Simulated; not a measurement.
The system is TiS.

```xyz
2
Lattice="3.6087 0.0000 0.0000 -1.8043 3.1252 0.0000 0.0000 0.0000 3.5219" Properties=species:S:1:pos:R:3 pbc="T T T"
Ti    0.0000    0.0000    0.0000
S     1.8043    1.0417    1.7609
```

The cell comes from a database or a generator and needn't be the stable form of this composition.

| Quantity | Value |
| --- | --- |
| Program | unnamed code |
| Task | relaxation of cell and atoms |
| Functional | HSE06 |
| Potentials or basis | built-in PAW |
| Cutoff | 420 eV (not typed: the program's choice for these potentials) |
| k mesh | 5 × 5 × 4 |
| Occupations | fermi-dirac, width 0.05 eV |
| Spin | no spin polarisation |

At the start: volume 19.86 Å³/atom.

**Question.** How do energy, volume and symmetry change on relaxing?

**Answer.** It ends after 7 steps and the volume is 14.51 Å³/atom (-27.0 %); space group P-6m2 (No. 187, to 0.05 Å).

Step by step:
| step | energy change (eV) | largest force (eV/Å) | volume (Å³) |
| --- | --- | --- | --- |
| 1 | 0.0000 | 0.0000 | 39.72 |
| 2 | -0.7245 | 0.0000 | 34.58 |
| 3 | -1.1010 | 0.0000 | 29.72 |
| 4 | -1.1066 | 0.0000 | 28.71 |
| 5 | -1.1100 | 0.0000 | 28.97 |
| 6 | -1.1100 | 0.0000 | 29.01 |
| 7 | -1.1078 | 0.0000 | 29.01 |

Final structure:
```yaml
crystal:
  lattice:
    - [3.23996, 0.00000, 0.00000]
    - [-1.61998, 2.80588, 0.00000]
    - [0.00000, 0.00000, 3.19113]
  atoms:
    - { symbol: Ti, position: [0.00000, 0.00000, 0.00000] }
    - { symbol: S, position: [0.66667, 0.33333, 0.50000] }
```

Caveat: the k mesh is coarse (spacing up to 0.45 Å⁻¹), so the values aren't converged, least of all with exact exchange; the volume moved by over 15 %; the plane-wave basis is chosen anew once the cell has moved, so the energies of steps on either side of that aren't comparable; the PAW data sets come from PBE, with cores solved anew for the run's functional, which leaves a small shift of forces and pressure.

Timing: the HSE06 cell relaxation behind this (2 atoms in its input) needed 83 s of wall time on one NVIDIA H100 GPU, with 2 threads of AMD EPYC 7R13 (Zen 3). The host was shared, so the time is rough. The program was a development build.
